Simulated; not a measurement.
Level of theory: DFT PBE, scalar-relativistic, plane waves, PAW. All cells share a 420 eV cutoff and Γ-centred k meshes spaced at most about 0.3 Å⁻¹ (about 0.25 or finer for metals, 2π included). No spin polarisation.

These are static total energies at zero pressure.

Compare these two cells of YLu₂O₄, each relaxed at this level.

A.

Space group Fd-3m:1 (No. 227). a = 9.485 Å, b = 9.485 Å, c = 9.485 Å, α = 90.00°, β = 90.00°, γ = 90.00°
```csv
atom,site,symmetry,x,y,z
Y,8a,-43m,0.5000,0.0000,0.5000
Lu,16d,.-3m,0.1250,0.8750,0.3750
O,32e,.3m,0.1355,0.8645,0.1355
```

B.

Space group P-3m1 (No. 164). a = 3.700 Å, b = 3.700 Å, c = 10.159 Å, α = 90.00°, β = 90.00°, γ = 120.00°
```
atom  site  symmetry       x       y       z
   Y    1a      -3m.  0.0000  0.0000  0.0000
  Lu    2d       3m.  0.6667  0.3333  0.6980
   O    2d       3m.  0.6667  0.3333  0.9064
   O    2c       3m.  0.0000  0.0000  0.2875
```

Task: Which is lower in energy, and by how much?

Result: B is lower, by 11 meV/atom. A has the spinel type, space group Fd-3m (No. 227), 15.2 Å³/atom and no gap on its mesh; B has space group P-3m1 (No. 164), 17.2 Å³/atom and no gap. Counting O atoms around Lu and Y (those within 1.25 times the shortest such distance or 1.15 times the sum of covalent radii, 1.27 where that leaves under three; a plus sign parts nearer from farther groups), A has Y 4, Lu 6 and B has Y 6+2, Lu 4. The lower one is the more open, so pressure narrows the difference. In A, Y is surrounded by 4 O at 2.23 Å and 12 Lu at 3.93 Å; Lu is surrounded by 6 O at 2.28 Å, 6 Lu at 3.35 Å, 6 Y at 3.93 Å, 2 O at 3.94 Å and 6 O at 4.17 Å; O has 1 Y at 2.23 Å and 3 Lu at 2.28 Å. In B, Y is surrounded by 6 O at 2.34 Å, 2 O at 2.92 Å, 6 Y at 3.70 Å and 6 Lu at 3.74 Å; Lu has 4 O at 2.12–2.14 Å, 6 Lu at 3.70 Å and 3 Y at 3.74 Å; O on its first site has 1 Lu at 2.12 Å and 3 Y at 2.34 Å; 1 more site not described. Both come from invented guesses. The lowest form computed isn't among them: it has space group R-3m (No. 166), 15.3 Å³/atom and lies 31 meV/atom below the best shown.

The k mesh leaves some 4 meV/atom of noise in the energy of each metallic cell. In P-3m1 an odd number of electrons in the primitive cell allows no gap without spin; a larger cell or a magnetic state could open one. A magnetic state wasn't ruled out in cells without spin, among them P-3m1. Cells relaxed within their symmetry can be saddle points. Some candidate types were left out of the draw beforehand, so a known form may be missing.
